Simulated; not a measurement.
The guess for Ti2As2S was made by a generator: species swapped into a database cell of MgZn2Sb2 (P-3m1, No. 164), with S on the Mg sites, Ti on the Zn sites and As on the Sb sites. The dimensions are guesses.

```cif
data_structure
_symmetry_space_group_name_H-M 'P-3m1'
_symmetry_Int_Tables_number 164
_cell_length_a 4.2449
_cell_length_b 4.2449
_cell_length_c 7.0680
_cell_angle_alpha 90.000
_cell_angle_beta 90.000
_cell_angle_gamma 120.000
_cell_volume 110.30
loop_
_atom_site_label
_atom_site_type_symbol
_atom_site_symmetry_multiplicity
_atom_site_Wyckoff_symbol
_atom_site_fract_x
_atom_site_fract_y
_atom_site_fract_z
_atom_site_occupancy
Ti1 Ti 2 d 0.33333 0.66667 0.61946 1
As1 As 2 d 0.33333 0.66667 0.23811 1
S1 S 1 a 0.00000 0.00000 0.00000 1
```

Theory: DFT PBE, scalar-relativistic, plane waves, PAW. Cutoff 420 eV, Gaussian smearing, Γ-centred meshes. Cell and atoms relax first on a coarse mesh, the cell is then made exact in the group found at 0.06 to 0.08 Å, and last on a converged mesh; the steps can't lower the symmetry of their start. Collinear spin, starting moments Ti 1.0 (×2) μB; the moments died out early, so the last step has no spin.

A guess keeps its type if space group and coordination stay and the shape of the cell changes little (axis ratios within about 15 %, angles within 6°); the volume may change.

Task: Does this structure survive the relaxation?

Result: It doesn't keep its type. The symmetry stays P-3m1 (No. 164). The volume per atom shrinks by 15.0 %, from 22.1 to 18.8 Å³. The shortest distance goes from 2.65 Å (Ti–As) to 2.43 Å (Ti–S). The ratio c/a of the conventional cell changes by a factor of 1.66. Counting neighbours within 15 % of an atom's shortest distance, the start has As 7, S 6, Ti 7 and the end As 3, S 6, Ti 6. In detail, at the end Ti has 3 S at 2.43 Å and 3 As at 2.62 Å; As is surrounded by 3 Ti at 2.62 Å; S is surrounded by 6 Ti at 2.43 Å.

Space group P-3m1 (No. 164). a = 3.399 Å, b = 3.399 Å, c = 9.374 Å, α = 90.00°, β = 90.00°, γ = 120.00°
```
atom  site  symmetry       x       y       z
  Ti    2d       3m. 0.3333  0.6667  0.8472
  As    2d       3m. 0.3333  0.6667  0.3384
   S    1a      -3m. 0.0000  0.0000  0.0000
```

Energies over the elements count from the elements' standard structures at the same level, with no fitted energy shifts.

Task: At what energy does it end?

Result: −0.70 eV/atom.

The last run used a 12×12×4 mesh (in the run's order of axes) for its 5-atom cell and Gaussian smearing of 0.10 eV. Weakly bound directions are ill-defined at this level, which has no dispersion term. The reference forms of As and S are held partly by dispersion forces, which this level lacks. A structure relaxed within its symmetry needn't be a true minimum. Another cell of the same search, in P-3m1, lies 67 meV/atom lower, so this cell isn't the stable form at this level.

Run times: 4 of the runs behind this (PBE cell relaxation; inputs of 5 atoms) needed 2.3 to 7 min of wall time each, on one thread of Intel Xeon at 2.5 GHz (Skylake/Cascade Lake). Launch command: `dft run input.yaml --threads 1 --pin off --max-ram 2560MiB --backend cpu --events-out ev --progress --plain --runs-dir out`. The hosts were shared with other jobs. The program was a development build.
